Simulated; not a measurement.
# Mg started on a Nb site and a Nb vacancy, 6.90 Å apart at the start in cubic perovskite KNbO3, 39 atoms, charge 0

Computed with DFT, PBEsol, PAW, plane waves.

Input file:

```yaml
crystal:
  lattice:
    - [7.972960, 0.000000, 0.000000]
    - [0.000000, 7.972960, 0.000000]
    - [0.000000, 0.000000, 7.972960]
  atoms:
    - { symbol: K, position: [0.997043, 0.997767, 0.999958] }
    - { symbol: K, position: [0.998286, 0.996894, 0.502004] }
    - { symbol: K, position: [0.000914, 0.504223, 0.997105] }
    - { symbol: K, position: [0.997646, 0.500246, 0.500109] }
    - { symbol: K, position: [0.497159, 0.999924, 0.003269] }
    - { symbol: K, position: [0.500216, 0.001092, 0.501270] }
    - { symbol: K, position: [0.504438, 0.499913, 0.000139] }
    - { symbol: K, position: [0.503335, 0.500967, 0.502609] }
    - { symbol: Mg, position: [0.249495, 0.250563, 0.251220] }
    - { symbol: Nb, position: [0.249686, 0.250665, 0.753673] }
    - { symbol: Nb, position: [0.245752, 0.749009, 0.252752] }
    - { symbol: Nb, position: [0.247953, 0.751442, 0.755128] }
    - { symbol: Nb, position: [0.748913, 0.245730, 0.251180] }
    - { symbol: Nb, position: [0.750058, 0.251689, 0.752488] }
    - { symbol: Nb, position: [0.747584, 0.751921, 0.251556] }
    - { symbol: O, position: [0.249103, 0.249820, 0.001009] }
    - { symbol: O, position: [0.249905, 0.250164, 0.498476] }
    - { symbol: O, position: [0.249596, 0.750566, 0.999216] }
    - { symbol: O, position: [0.250738, 0.746396, 0.500078] }
    - { symbol: O, position: [0.751790, 0.249100, 0.001361] }
    - { symbol: O, position: [0.747598, 0.249677, 0.504500] }
    - { symbol: O, position: [0.751362, 0.747339, 0.997343] }
    - { symbol: O, position: [0.751991, 0.750825, 0.500793] }
    - { symbol: O, position: [0.001516, 0.252192, 0.249267] }
    - { symbol: O, position: [0.000344, 0.249765, 0.746097] }
    - { symbol: O, position: [0.003746, 0.745937, 0.251241] }
    - { symbol: O, position: [0.000749, 0.755830, 0.756478] }
    - { symbol: O, position: [0.497055, 0.245856, 0.250572] }
    - { symbol: O, position: [0.499165, 0.253900, 0.747281] }
    - { symbol: O, position: [0.500747, 0.746233, 0.248744] }
    - { symbol: O, position: [0.499084, 0.752216, 0.746253] }
    - { symbol: O, position: [0.248677, 0.999904, 0.252494] }
    - { symbol: O, position: [0.251744, 0.999555, 0.751210] }
    - { symbol: O, position: [0.244262, 0.501124, 0.248909] }
    - { symbol: O, position: [0.246101, 0.498713, 0.745934] }
    - { symbol: O, position: [0.750751, 0.002218, 0.250836] }
    - { symbol: O, position: [0.747867, 0.001831, 0.752242] }
    - { symbol: O, position: [0.747343, 0.499038, 0.247178] }
    - { symbol: O, position: [0.751125, 0.501564, 0.749242] }
  symmetry: { detect: false }
kpoints:
  mp_grid: { grid: [1, 1, 1], shift: [0.25, 0.25, 0.25] }
hamiltonian:
  xc: pbesol
scf:
  occupations: { method: fermi_dirac, width: 0.01 }
relax:
  f_tol: 0.03
  max_steps: 80
  escape_saddle: false
  adjacent_minimum: "off"
output:
  forces: true
  eigenvalues: true
  populations: true
  write_density: true
  write_potential: true
  elf: true
  volumetric_format: npy
```

Launch command:

```sh
dft run in.yaml --threads 8 --pin off --max-ram 13300MiB --runs-dir r --events-out ev --progress --plain
```

Output (machine lines and repeated set-up lines are left out; […] marks rows cut from tables):

```
Pseudopotentials: kind: paw
Functional definition: PBEsol
  exchange = pbesol_x
  correlation = pbesol_c
Crystal: 39 atoms, lattice volume = 506.826 Å³
Basis set: ecut = 420 eV, 9843 PW (Γ), exchange–correlation on 108×108×108 points (8 copies of the dense FFT grid, shifted against one another)
Bands: 191, of which v1, the nominal top of the filled ones, is band 152 counted from 1 (151 counted from 0)
Symmetry: 1 space group operations
k-points: 1
Non-local potential: K, projectors of the file, l = 0: 3, l = 1: 2, l = 2: 2
Non-local potential: Mg, projectors of the file, l = 0: 3, l = 1: 2, l = 2: 1
Non-local potential: Nb, projectors of the file, l = 0: 3, l = 1: 2, l = 2: 2, l = 3: 1
Non-local potential: O, projectors of the file, l = 0: 2, l = 1: 2, l = 2: 1
PAW form: soft (Blöchl's): semilocal exchange-correlation on the pseudo side does not see the compensation charge
PAW frozen core: K, regenerated for the run's functional, and the local potential with it (the file was generated under x = pbe(κ = 0.804, μ = 0.2195149727645171), c = pbe(β = 0.06672455060314922))
PAW frozen core: Mg, regenerated for the run's functional, and the local potential with it (the file was generated under x = pbe(κ = 0.804, μ = 0.2195149727645171), c = pbe(β = 0.06672455060314922))
PAW frozen core: Nb, regenerated for the run's functional, and the local potential with it (the file was generated under x = pbe(κ = 0.804, μ = 0.2195149727645171), c = pbe(β = 0.06672455060314922))
PAW frozen core: O, regenerated for the run's functional, and the local potential with it (the file was generated under x = pbe(κ = 0.804, μ = 0.2195149727645171), c = pbe(β = 0.06672455060314922))
PAW one-centre angular grid: K, 110 points (default); XC on 64 Gauss nodes
PAW one-centre angular grid: Mg, 110 points (default); XC on 64 Gauss nodes
PAW one-centre angular grid: Nb, 590 points (default); XC on 64 Gauss nodes
PAW one-centre angular grid: O, 110 points (default); XC on 64 Gauss nodes
Initial density: superposition of atomic densities (neutral atoms: chi_scale 0, normalization atom), corrected by the library's trained network
Initial wavefunctions: pseudopotential atomic-orbital guess
Functional: x = pbesol(κ = 0.804, μ = 0.12345679012345678), c = pbesol(β = 0.046)
SCF iter   1: F=—  HF=-54488.644299 eV  |F-HF|=—  |Δ(HF+E_count)|=         —  Δρ=2.54e-2  dr2=2.87e0  ethr=1.77e-3  ⟨swp⟩=6.0  Hψ=798  notcnv=0  defer=5
preconditioner: auto → LDOS  [metal: Δε(μ)=0.013 eV  Ē_g=12.199 eV  σ=0.010 eV  W_gap=0.30  n_scr=146 (ndim 8)  ℏωp=25.1 eV  f_vac=0.015  D(μ)=122.46/eV (n_scr^D=2516)  β→1.0]
SCF iter   2: F=—  HF=-54488.742278 eV  |F-HF|=—  |Δ(HF+E_count)|=   9.80e-2  Δρ=4.41e-2  dr2=1.51e1  ethr=9.45e-4  ⟨swp⟩=3.0  Hψ=346  notcnv=0  defer=29  recentre
SCF iter   3: F=—  HF=-54488.315899 eV  |F-HF|=—  |Δ(HF+E_count)|=   4.26e-1  Δρ=1.25e-2  dr2=1.20e0  ethr=9.45e-4  ⟨swp⟩=2.0  Hψ=163  notcnv=0  defer=29
SCF iter   4: F=—  HF=-54488.277981 eV  |F-HF|=—  |Δ(HF+E_count)|=   3.79e-2  Δρ=7.86e-3  dr2=5.21e-1  ethr=3.95e-4  ⟨swp⟩=1.0  Hψ=220  notcnv=0  defer=29
SCF iter   5: F=—  HF=-54488.266377 eV  |F-HF|=—  |Δ(HF+E_count)|=   1.16e-2  Δρ=4.65e-3  dr2=8.88e-2  ethr=1.71e-4  ⟨swp⟩=1.0  Hψ=162  notcnv=0  defer=29
SCF iter   6: F=—  HF=-54488.262827 eV  |F-HF|=—  |Δ(HF+E_count)|=   3.55e-3  Δρ=2.90e-3  dr2=6.75e-2  ethr=2.92e-5  ⟨swp⟩=1.0  Hψ=162  notcnv=0  defer=29
SCF iter   7: F=—  HF=-54488.262001 eV  |F-HF|=—  |Δ(HF+E_count)|=   8.26e-4  Δρ=2.14e-3  dr2=2.38e-2  ethr=2.22e-5  ⟨swp⟩=1.0  Hψ=162  notcnv=0  defer=29
SCF iter   8: F=—  HF=-54488.261860 eV  |F-HF|=—  |Δ(HF+E_count)|=   1.41e-4  Δρ=2.76e-3  dr2=6.14e-2  ethr=7.82e-6  ⟨swp⟩=1.0  Hψ=162  notcnv=0  defer=29  recentre
SCF iter   9: F=—  HF=-54488.261182 eV  |F-HF|=—  |Δ(HF+E_count)|=   6.78e-4  Δρ=1.54e-3  dr2=1.49e-2  ethr=7.82e-6  ⟨swp⟩=1.0  Hψ=162  notcnv=0  defer=29
SCF iter  10: F=—  HF=-54488.263321 eV  |F-HF|=—  |Δ(HF+E_count)|=   2.14e-3  Δρ=9.29e-4  dr2=7.04e-3  ethr=4.91e-6  ⟨swp⟩=1.0  Hψ=162  notcnv=0  defer=29
SCF iter  11: F=—  HF=-54488.263184 eV  |F-HF|=—  |Δ(HF+E_count)|=   1.37e-4  Δρ=7.55e-4  dr2=4.45e-3  ethr=2.31e-6  ⟨swp⟩=2.0  Hψ=184  notcnv=0  defer=29
SCF iter  12: F=—  HF=-54488.263162 eV  |F-HF|=—  |Δ(HF+E_count)|=   2.21e-5  Δρ=6.36e-4  dr2=2.93e-3  ethr=1.46e-6  ⟨swp⟩=2.0  Hψ=165  notcnv=0  defer=29
SCF iter  13: F=—  HF=-54488.263107 eV  |F-HF|=—  |Δ(HF+E_count)|=   5.49e-5  Δρ=5.41e-4  dr2=2.28e-3  ethr=9.63e-7  ⟨swp⟩=1.0  Hψ=162  notcnv=0  defer=29
SCF iter  14: F=—  HF=-54488.263083 eV  |F-HF|=—  |Δ(HF+E_count)|=   2.45e-5  Δρ=4.68e-4  dr2=1.62e-3  ethr=7.49e-7  ⟨swp⟩=1.0  Hψ=162  notcnv=0  defer=29
SCF iter  15: F=—  HF=-54488.263067 eV  |F-HF|=—  |Δ(HF+E_count)|=   1.56e-5  Δρ=4.07e-4  dr2=9.82e-4  ethr=5.34e-7  ⟨swp⟩=2.0  Hψ=163  notcnv=0  defer=29
SCF iter  16: F=—  HF=-54488.263033 eV  |F-HF|=—  |Δ(HF+E_count)|=   3.42e-5  Δρ=2.19e-4  dr2=3.27e-4  ethr=3.23e-7  ⟨swp⟩=1.0  Hψ=162  notcnv=0  defer=29
SCF iter  17: F=—  HF=-54488.263032 eV  |F-HF|=—  |Δ(HF+E_count)|=   8.74e-7  Δρ=1.58e-4  dr2=1.61e-4  ethr=1.08e-7  ⟨swp⟩=1.0  Hψ=162  notcnv=0  defer=29
SCF iter  18: F=—  HF=-54488.263034 eV  |F-HF|=—  |Δ(HF+E_count)|=   2.40e-6  Δρ=1.22e-4  dr2=1.09e-4  ethr=5.29e-8  ⟨swp⟩=1.0  Hψ=162  notcnv=0  defer=29
[…]
relax step   1: F+E_penalty+E_count = -54488.26302026 eV  Δ(F+E_penalty+E_count) = +0.000e0 eV  max|allowed force component| = 2.128e0 eV/Å  Δτ_max = 0.0000 Å  (21 SCF iters, dr2 threshold 2.25e-5 eV, accepted)
Initial density: handed on by an earlier stage of this run
Initial wavefunctions: those handed on with the density
preconditioner: auto → LDOS  [insulator: Δε(μ)=0.052 eV  Ē_g=12.534 eV  σ=0.010 eV  W_gap=0.86  n_scr=146 (ndim 8)  ℏωp=25.1 eV  f_vac=0.014  D(μ)=25.95/eV (n_scr^D=250)  ε∞_Penn≈5.0  β→1.0]
relax step   2: F+E_penalty+E_count = -54489.33491002 eV  Δ(F+E_penalty+E_count) = -1.072e0 eV  max|allowed force component| = 8.030e-1 eV/Å  Δτ_max = 0.1569 Å  (22 SCF iters, dr2 threshold 1.00e-4 eV, accepted)
preconditioner: auto → LDOS  [insulator: Δε(μ)=0.026 eV  Ē_g=12.611 eV  σ=0.010 eV  W_gap=0.57  n_scr=146 (ndim 8)  ℏωp=25.1 eV  f_vac=0.017  D(μ)=69.01/eV (n_scr^D=1020)  ε∞_Penn≈5.0  β→1.0]
relax step   3: F+E_penalty+E_count = -54489.48088465 eV  Δ(F+E_penalty+E_count) = -1.460e-1 eV  max|allowed force component| = 4.672e-1 eV/Å  Δτ_max = 0.1145 Å  (25 SCF iters, dr2 threshold 4.03e-5 eV, accepted)
preconditioner: auto → LDOS  [insulator: Δε(μ)=0.068 eV  Ē_g=12.580 eV  σ=0.010 eV  W_gap=0.94  n_scr=146 (ndim 8)  ℏωp=25.1 eV  f_vac=0.018  D(μ)=15.00/eV (n_scr^D=92)  ε∞_Penn≈5.0  β→1.0]
relax step   4: F+E_penalty+E_count = -54489.26368373 eV  Δ(F+E_penalty+E_count) = +2.172e-1 eV  max|allowed force component| = 5.619e-1 eV/Å  Δτ_max = 0.1986 Å  (22 SCF iters, dr2 threshold 3.11e-5 eV, rejected (line search))
preconditioner: auto → LDOS  [insulator: Δε(μ)=0.032 eV  Ē_g=12.583 eV  σ=0.010 eV  W_gap=0.66  n_scr=146 (ndim 8)  ℏωp=25.1 eV  f_vac=0.016  D(μ)=70.11/eV (n_scr^D=1044)  ε∞_Penn≈5.0  β→1.0]
relax step   5: F+E_penalty+E_count = -54489.53548069 eV  Δ(F+E_penalty+E_count) = -5.460e-2 eV  max|allowed force component| = 8.758e-2 eV/Å  Δτ_max = 0.0648 Å  (38 SCF iters, accepted)
preconditioner: auto → LDOS  [metal: Δε(μ)=0.012 eV  Ē_g=12.486 eV  σ=0.010 eV  W_gap=0.26  n_scr=146 (ndim 8)  ℏωp=25.1 eV  f_vac=0.016  D(μ)=183.00/eV (n_scr^D=4552)  β→1.0]
relax step   6: F+E_penalty+E_count = -54489.53694563 eV  Δ(F+E_penalty+E_count) = -1.465e-3 eV  max|allowed force component| = 4.755e-2 eV/Å  Δτ_max = 0.0410 Å  (27 SCF iters, accepted)
preconditioner: auto → LDOS  [metal: Δε(μ)=0.003 eV  Ē_g=12.576 eV  σ=0.010 eV  W_gap=0.08  n_scr=146 (ndim 8)  ℏωp=25.1 eV  f_vac=0.016  D(μ)=178.49/eV (n_scr^D=4384)  β→1.0]
relax step   7: F+E_penalty+E_count = -54489.53701518 eV  Δ(F+E_penalty+E_count) = -6.955e-5 eV  max|allowed force component| = 3.535e-2 eV/Å  Δτ_max = 0.0356 Å  (25 SCF iters, accepted)
preconditioner: auto → LDOS  [metal: Δε(μ)=0.016 eV  Ē_g=12.485 eV  σ=0.010 eV  W_gap=0.34  n_scr=146 (ndim 8)  ℏωp=25.1 eV  f_vac=0.016  D(μ)=171.96/eV (n_scr^D=4066)  β→1.0]
[…]
SCF iter   7: F=—  HF=-54489.536543 eV  |F-HF|=—  |Δ(HF+E_count)|=   5.05e-5  Δρ=3.04e-4  dr2=5.54e-4  ethr=5.17e-7  ⟨swp⟩=1.0  Hψ=162  notcnv=0  defer=29
SCF iter   8: F=—  HF=-54489.536557 eV  |F-HF|=—  |Δ(HF+E_count)|=   1.38e-5  Δρ=2.18e-4  dr2=3.88e-4  ethr=1.82e-7  ⟨swp⟩=1.0  Hψ=162  notcnv=0  defer=29
SCF iter   9: F=—  HF=-54489.536549 eV  |F-HF|=—  |Δ(HF+E_count)|=   7.38e-6  Δρ=1.72e-4  dr2=2.77e-4  ethr=1.27e-7  ⟨swp⟩=1.0  Hψ=162  notcnv=0  defer=29
SCF iter  10: F=—  HF=-54489.536550 eV  |F-HF|=—  |Δ(HF+E_count)|=   9.70e-7  Δρ=1.37e-4  dr2=1.60e-4  ethr=9.10e-8  ⟨swp⟩=1.0  Hψ=162  notcnv=0  defer=29
SCF iter  11: F=—  HF=-54489.536548 eV  |F-HF|=—  |Δ(HF+E_count)|=   1.86e-6  Δρ=9.88e-5  dr2=7.68e-5  ethr=5.26e-8  ⟨swp⟩=1.0  Hψ=162  notcnv=0  defer=29
SCF iter  12: F=—  HF=-54489.539469 eV  |F-HF|=—  |Δ(HF+E_count)|=   2.92e-3  Δρ=6.21e-5  dr2=2.76e-5  ethr=2.53e-8  ⟨swp⟩=2.0  Hψ=310  notcnv=0  defer=29
SCF iter  13: F=—  HF=-54489.539469 eV  |F-HF|=—  |Δ(HF+E_count)|=   1.61e-7  Δρ=3.29e-5  dr2=6.92e-6  ethr=9.09e-9  ⟨swp⟩=1.0  Hψ=162  notcnv=0  defer=29
SCF iter  14: F=—  HF=-54489.539469 eV  |F-HF|=—  |Δ(HF+E_count)|=   2.70e-7  Δρ=3.25e-5  dr2=5.04e-6  ethr=2.28e-9  ⟨swp⟩=1.0  Hψ=162  notcnv=0  defer=29
SCF iter  15: F=—  HF=-54489.539469 eV  |F-HF|=—  |Δ(HF+E_count)|=   7.51e-8  Δρ=2.43e-5  dr2=4.30e-6  ethr=1.66e-9  ⟨swp⟩=1.0  Hψ=162  notcnv=0  defer=29
SCF iter  16: F=—  HF=-54489.539469 eV  |F-HF|=—  |Δ(HF+E_count)|=   3.89e-8  Δρ=1.98e-5  dr2=3.17e-6  ethr=1.41e-9  ⟨swp⟩=1.0  Hψ=162  notcnv=0  defer=29
SCF iter  17: F=—  HF=-54489.539469 eV  |F-HF|=—  |Δ(HF+E_count)|=   2.71e-8  Δρ=2.05e-5  dr2=2.61e-6  ethr=1.04e-9  ⟨swp⟩=1.0  Hψ=162  notcnv=0  defer=29
SCF iter  18: F=—  HF=-54489.539469 eV  |F-HF|=—  |Δ(HF+E_count)|=   8.93e-8  Δρ=1.13e-5  dr2=9.15e-7  ethr=8.57e-10  ⟨swp⟩=1.0  Hψ=162  notcnv=0  defer=29
SCF iter  19: F=—  HF=-54489.539469 eV  |F-HF|=—  |Δ(HF+E_count)|=   3.01e-8  Δρ=7.70e-6  dr2=4.31e-7  ethr=3.01e-10  ⟨swp⟩=2.0  Hψ=166  notcnv=0  defer=29
SCF iter  20: F=—  HF=-54489.539469 eV  |F-HF|=—  |Δ(HF+E_count)|=   2.35e-9  Δρ=7.91e-6  dr2=5.09e-7  ethr=1.42e-10  ⟨swp⟩=2.0  Hψ=171  notcnv=0  defer=29
SCF iter  21: F=—  HF=-54489.539469 eV  |F-HF|=—  |Δ(HF+E_count)|=   1.49e-9  Δρ=5.03e-6  dr2=2.29e-7  ethr=1.42e-10  ⟨swp⟩=1.0  Hψ=162  notcnv=0  defer=29
SCF iter  22: F=—  HF=-54489.539469 eV  |F-HF|=—  |Δ(HF+E_count)|=   3.80e-9  Δρ=3.56e-6  dr2=1.21e-7  ethr=7.54e-11  ⟨swp⟩=2.0  Hψ=163  notcnv=0  defer=29
SCF iter  23: F=-54489.539469 eV  HF=-54489.539469 eV  |F-HF|=7.72e-8  |Δ(HF+E_count)|=   1.03e-9  Δρ=3.08e-6  dr2=8.29e-8  ethr=3.29e-11  ⟨swp⟩=14.0  Hψ=1187  notcnv=0
SCF 8 converged in 23 iterations: F = -54489.539469 eV  dr2 = 8.29e-8
  greatest PAW one-centre occupation: 1.000 electrons in one spin orbital (limit 2), on the Mg atom at site 8 (counted from 0), in its partial waves of l = 0
relax step   8: F+E_penalty+E_count = -54489.53946872 eV  Δ(F+E_penalty+E_count) = -2.454e-3 eV  max|allowed force component| = 1.430e-2 eV/Å  Δτ_max = 0.0200 Å  (23 SCF iters, accepted)
SCF converged after 23 iterations
Free energy (F): -54489.539469 eV
Harris-Foulkes:  -54489.539469 eV  (|F-HF|=7.72e-8)
Internal energy: -54489.487271 eV  (E = F + TS)
E sigma→0 (E₀):  -54489.513370 eV
Entropy (-TS):   -0.052198 eV (-1.338 meV/atom)
Fermi energy:    6.676068 eV
--- Per-component energies (eV) ---
  E_band       = -2046.885481
  E_kinetic    = 8664.890445
  E_local      = -19720.746567  (includes V_loc(G=0)·N_el)
  E_nonlocal   = 2064.575657
  E_hartree    = 6779.830279
  E_xc         = -3893.783171
  E_vxc        = -4867.325330  (∫ρ·V_xc dr)
  E_paw        = -28119.357769  (= ΣΔE_a)
  E_vpaw       = -1747.999486  (= ΣTr[D̂ρ^β])
  E_aug_tail   = 0.057451  (compensation charges beyond the density's cutoff)
  E_ewald      = -20267.854703
  E_core_change = 2.901107  (= ΣΔE_core)
  E_smearing   = -0.052198  (= −TS)
  E_closure    = -0.000000  (closes the sum)
  Σ components = -54489.539469   (vs F -54489.539469, Δ=0.00e0)
--- Forces (eV/Å), atoms counted from 1 ---
  atom   1  K     -0.00362485     0.00140857    -0.00050235
  atom   2  K      0.00180842     0.00131185     0.00029792
  atom   3  K     -0.00270694    -0.00045073     0.00123125
  atom   4  K     -0.00023647     0.00326970    -0.00254709
  atom   5  K      0.00189531     0.00049988    -0.00118245
  atom   6  K     -0.00107340     0.00095352    -0.00105597
  atom   7  K     -0.00036871     0.00029935     0.00061947
  atom   8  K     -0.00020505     0.00117360    -0.00064881
  atom   9  Mg     0.00244350    -0.00010657    -0.00353556
  atom  10  Nb     0.00184668    -0.01053482    -0.00482431
  atom  11  Nb     0.00583631    -0.00382545     0.00355603
  atom  12  Nb    -0.00599739     0.00469765    -0.01300034
  atom  13  Nb     0.00013083     0.00824419    -0.00427583
  atom  14  Nb     0.00136105    -0.01167456     0.00905492
  atom  15  Nb     0.00097756    -0.00134052     0.00407260
  atom  16  O      0.00370466     0.00783677     0.00177093
  atom  17  O     -0.00596099    -0.00301022     0.00794934
  atom  18  O     -0.00536499    -0.00141018     0.00518065
  atom  19  O      0.00719098     0.00365426    -0.00025056
  atom  20  O     -0.00310402     0.00256446     0.00876719
  atom  21  O      0.00275623     0.00252999     0.00107846
  atom  22  O      0.00392163     0.00616077     0.00112679
  atom  23  O      0.00304624     0.00320434    -0.00489985
  atom  24  O     -0.00089831    -0.00093668    -0.00086033
  atom  25  O      0.00611083     0.00331773     0.00073439
  atom  26  O      0.00204656     0.00293701     0.00436204
  atom  27  O      0.00974965    -0.00178636     0.00456552
  atom  28  O      0.00297907     0.00078117    -0.00000860
  atom  29  O     -0.00357216     0.00036054    -0.00278402
  atom  30  O     -0.00459194     0.00042962    -0.00396200
  atom  31  O     -0.00484282    -0.00080428     0.00368545
  atom  32  O     -0.00251727    -0.00291738     0.00123372
  atom  33  O      0.00099907     0.00502165     0.00262848
  atom  34  O     -0.00114112    -0.00177739    -0.00089731
  atom  35  O      0.00185077    -0.00364270     0.00148688
  atom  36  O     -0.00166435    -0.00463100     0.00615669
  atom  37  O     -0.00248927     0.00498491    -0.00678933
  atom  38  O     -0.00459451    -0.01429571    -0.00865915
  atom  39  O     -0.00570314    -0.00248611    -0.00887158
  max |Σ_I F_I| component: 1.08e-5 eV/Å
--- Band table (eV) ---
  k-point 0: bands = ["-64.2638", "-47.3909", "-47.3900", "-47.3895", "-47.3506", "-47.3501", "-47.3500", "-31.2282", "-31.2189", "-31.2188", "-23.8621", "-23.8604", "-23.8603", "-23.7211", "-23.7205", "-23.7199", "-23.7196", "-23.7187", "-23.7184", "-23.6669", "-23.6658", "-23.6653", "-23.5848", "-23.5846", "-23.5844", "-23.5827", "-23.5821", "-23.5820", "-19.9724", "-19.9544", "-19.9538", "-19.9 …
--- Relaxed structure (8 steps of the walk, 7 accepted, 0 SCFs on fresh bases) ---
  F+E_penalty+E_count = -54489.53946872 eV   max|allowed force component| = 1.430e-2 eV/Å
  atoms:
    - { symbol: K, position: [0.9939531311095744, 0.9943463578957195, 0.9948510226512297] }
    - { symbol: K, position: [0.9913147925516145, 0.9929739139194029, 0.5082415650419922] }
    - { symbol: K, position: [-0.007360766107403755, 0.5076740792379084, 0.9925628206135968] }
    - { symbol: K, position: [0.9917562172001865, 0.5071313240288708, 0.5087229692637313] }
    - { symbol: K, position: [0.5071519906100638, 0.9919009529739415, -0.006609407433658714] }
    - { symbol: K, position: [0.5076738294717816, -0.00767172956399938, 0.5077004012314832] }
    - { symbol: K, position: [0.5063936239909098, 0.507997315433954, -0.007029877719434636] }
    - { symbol: K, position: [0.5051318845879941, 0.5056838320750122, 0.5062160796976936] }
    - { symbol: Mg, position: [0.2495592477673135, 0.25009377217198125, 0.25055086043462116] }
    - { symbol: Nb, position: [0.24993282600074251, 0.24960874850581433, 0.7506277972066346] }
    - { symbol: Nb, position: [0.24874845526158554, 0.750231065622873, 0.251110401570897] }
    - { symbol: Nb, position: [0.2495373944473207, 0.7495966188103309, 0.7510673431078979] }
    - { symbol: Nb, position: [0.7496552669424892, 0.2504877263880535, 0.2499021990966368] }
    - { symbol: Nb, position: [0.7498924905285637, 0.2502475171840622, 0.7499531759303597] }
    - { symbol: Nb, position: [0.7488503388539509, 0.7504488351973886, 0.2504959001789922] }
    - { symbol: O, position: [0.25061023338128563, 0.2530909404158813, -0.0064179097038656015] }
    - { symbol: O, position: [0.2464702169493405, 0.24892296353387194, 0.5073442457826912] }
    - { symbol: O, position: [0.2504455492015331, 0.7512062946236633, 1.0007707202433151] }
    - { symbol: O, position: [0.24794433913085775, 0.7481935419429373, 0.4983446865392422] }
    - { symbol: O, position: [0.7514530158052468, 0.25119957060939635, 0.002708360885531255] }
    - { symbol: O, position: [0.7482891040803558, 0.24929116706771298, 0.5002732963624377] }
    - { symbol: O, position: [0.7578434519080758, 0.7473178168026458, 1.015220667379256] }
    - { symbol: O, position: [0.7515125237445702, 0.7415137568652893, 0.48566669157453285] }
    - { symbol: O, position: [-0.007326474039183868, 0.2514794421333325, 0.2544643270881146] }
    - { symbol: O, position: [-0.0001462906125010324, 0.25077387984177335, 0.7511812539169472] }
    - { symbol: O, position: [0.0015784357463479056, 0.7517131871290553, 0.2512161084641739] }
    - { symbol: O, position: [0.01414007655863563, 0.7588679456687374, 0.7485490220593422] }
    - { symbol: O, position: [0.5064835653832932, 0.24657849546775543, 0.24913235402277079] }
    - { symbol: O, position: [0.4974041033524326, 0.24909012998313884, 0.7491423783502035] }
    - { symbol: O, position: [0.49912549594290956, 0.7491592103769292, 0.2500363899154477] }
    - { symbol: O, position: [0.48460588797552956, 0.7517638092546581, 0.7415187296189822] }
    - { symbol: O, position: [0.25321964024746046, 0.993218192516364, 0.25190763763876056] }
    - { symbol: O, position: [0.25056059768075806, 1.0021625774276142, 0.7517846601669086] }
    - { symbol: O, position: [0.24836326957442786, 0.5070347625815164, 0.24679210900523135] }
    - { symbol: O, position: [0.2485439694051402, 0.4997183591214914, 0.7496598758511684] }
    - { symbol: O, position: [0.750552055698179, 0.00038638994292909315, 0.2508467336836184] }
    - { symbol: O, position: [0.7478713314730357, 0.014992028445440349, 0.7596009637530368] }
    - { symbol: O, position: [0.7479905072127715, 0.4979725149471385, 0.2498401939418977] }
    - { symbol: O, position: [0.7411116709828125, 0.4854106934194154, 0.7532672525875845] }
--- Löwdin populations: 39 sites ---
  site symbol       q [e]
     0      K      8.1998
     1      K      8.2018
[…]
    37      O      6.6168
    38      O      6.5129
  spilling = 0.005068 (of n_electrons = 304.000000)
```

Total energies depend on the potentials used, so only differences within one code and one set of settings carry meaning.

One k point and one spin start were run, so the state needn't be the lowest, and an added charge can sit in a band of the host.

Time: 21 s of wall time on 8 threads of an EPYC 9R45 processor, on a host shared with other runs; peak host memory 1 GiB.
